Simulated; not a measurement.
# Is this AgF structure stable?

The cell was found from a structure generator's guess, not taken from experiment.

All numbers below come from DFT PBE, scalar-relativistic, plane waves, PAW. Cutoff 420 eV, Γ-centred 18×18×18 mesh (2-atom cell), Gaussian smearing of 0.10 eV, no spin polarisation.

```
CELL_PARAMETERS angstrom
3.03548 0.00000 0.00000
0.00000 3.03548 0.00000
0.00000 0.00000 3.03548
ATOMIC_POSITIONS crystal
Ag 0.00000 0.00000 0.00000
F 0.50000 0.50000 0.50000
```

Formation energies are uncorrected and refer to the elements' standard structures at the same level (F₂ as a molecule).

Q: These tests were run: energy against the elements; phonons at Γ. What do they show?

A:

```
                       test                        result
energy against the elements                 −0.90 eV/atom
               phonons at Γ  lowest optical mode 122 cm⁻¹
```

It fails none of these tests. Whether a mixture of other phases lies lower isn't tested here. Phonons away from Γ weren't computed.

The run for the phonons used a 20×20×20 k mesh and Fermi–Dirac smearing of 0.15 eV.

Wall time of the runs, where recorded: PBE single point (3 runs, 2 atoms), 0.54 to 1.6 s each; PBE cell relaxation (2 atoms), 6.4 s; PBE phonon run, 48 s. They ran on one thread of Intel Xeon 6975P-C (Granite Rapids). This isn't a like-for-like benchmark. The hosts were shared, and the program was a development build.
